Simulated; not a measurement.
Si4BN3 polymorphs, one row open

Computed with DFT PBE, scalar-relativistic, plane waves, PAW. All cells share a 420 eV cutoff and Γ-centred k meshes spaced at most about 0.3 Å⁻¹ (about 0.25 or finer for metals, 2π included). No spin polarisation.

These are static total energies at zero pressure. Rows are sorted by volume; energies count from the lowest form computed. Coordination counts N atoms around B and Si (those within 1.25 times the shortest such distance or 1.15 times the sum of covalent radii, 1.27 where that leaves under three; a plus sign parts nearer from farther groups; the shortest distance is added where it exceeds 1.18 times the sum of covalent radii; a slash parts the counts of unlike sites).

```csv
row,form,source,atoms,coordination,V (Å³/atom),gap on mesh (eV),ΔE (meV/atom)
1,I-42m,invented,8,"Si 3, B 12 from 3.1 Å",10.4,0,104
2,P-43m,invented,8,"Si 3, B 12 from 3.1 Å",10.4,0,?
3,P3m1,invented,8,"Si 3/3+3 from 3.1 Å, B 1",12.1,0,47
4,Pmn2_1,invented,16,"Si 2/3, B 10 from 3.0 Å",13.4,0.85,2
5,P3m1,invented,8,"Si 3/3 from 3.5 Å, B 3",13.5,0,0
```

The cell of row 2:

```cif
data_structure
_symmetry_space_group_name_H-M 'P-43m'
_symmetry_Int_Tables_number 215
_cell_length_a 4.3647
_cell_length_b 4.3647
_cell_length_c 4.3647
_cell_angle_alpha 90.000
_cell_angle_beta 90.000
_cell_angle_gamma 90.000
_cell_volume 83.15
loop_
_atom_site_label
_atom_site_type_symbol
_atom_site_symmetry_multiplicity
_atom_site_Wyckoff_symbol
_atom_site_fract_x
_atom_site_fract_y
_atom_site_fract_z
_atom_site_occupancy
Si1 Si 4 e 0.74121 0.25879 0.74121 1
B1 B 1 a 0.00000 0.00000 0.00000 1
N1 N 3 c 0.50000 0.50000 0.00000 1
```

Question: How far above the lowest form does the open row lie?

Answer: 80 meV/atom, which puts it above row 3 and below row 1. The shortest distance is 1.87 Å (Si–N) in row 2 and 1.58 Å (B–N) in the lowest form (row 5). The lowest form (row 5) holds Si–Si pairs (shortest 2.43 Å); in row 2 the shortest Si–Si distance is 2.98 Å.

An observed structure of this formula, if there is one, may be missing.

The k mesh leaves some 4 meV/atom of noise in the energy of each metallic cell. No dispersion correction is applied, so the spacing and binding between layers, chains or molecules are poorly described (P3m1 at 13.5 Å³/atom, Pmn2_1, P3m1 at 12.1 Å³/atom), and this can change margins and order among such cells. Kohn–Sham gaps at this level usually fall short of measured ones. Cells relaxed within their symmetry can be saddle points. Some structure types and database cells were kept out of the candidates from the start, so a known form may be missing.
